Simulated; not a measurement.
# CsAu: how much do the potentials matter?

CsAu in the CsCl structure, relaxed with PBE; each set of potentials at its own relaxed cell, the first one printed.

```
CELL_PARAMETERS angstrom
4.37997 0.00000 0.00000
0.00000 4.37997 0.00000
0.00000 0.00000 4.37997
ATOMIC_POSITIONS crystal
Cs 0.00000 0.00000 0.00000
Au 0.50000 0.50000 0.50000
```

Method (development build): PBE; k mesh 4×4×4; fixed occupations; no spin. Phonons (linear response) are harmonic and in cm⁻¹; i marks an unstable mode. Zone-centre lists hold the optical modes without the non-analytic term.

Caveats: coarse k mesh; the program warns that the mesh is coarse for the field response.

The reference is the run on all-electron PAW datasets (no frozen core) at 290 eV and 42.01 Å³ an atom: top Γ mode (cm⁻¹) 45; lowest mode at q = [0.5, 0.5, 0.5] (cm⁻¹) 29; top mode at q = [0.5, 0.5, 0.5] (cm⁻¹) 53; mean ε∞ 4.71; mean Born charge of Cs (e) 1.28.

**Question.** The same calculation was made on the program hand-made PAW, PseudoDojo norm-conserving, norm-conserving. How far do the results move?

**Answer.** 
| potentials | cutoff (eV) | volume (Å³/atom) | top Γ mode (cm⁻¹) | lowest mode at q = [0.5, 0.5, 0.5] (cm⁻¹) | top mode at q = [0.5, 0.5, 0.5] (cm⁻¹) | mean ε∞ | mean Born charge of Cs (e) |
| --- | --- | --- | --- | --- | --- | --- | --- |
| unnamed code hand-made PAW | 617 | 42.01 | 45 | 29 | 53 | 4.71 | 1.28 |
| PseudoDojo norm-conserving | 1034 | 41.90 | 45 | 29 | 53 | 4.72 | 1.28 |
| norm-conserving | 1034 | 41.93 | 45 | 29 | 53 | 4.72 | 1.28 |

The largest move among the frequencies in the table is 0.1 cm⁻¹, in the lowest mode at q = [0.5, 0.5, 0.5] on PseudoDojo norm-conserving.
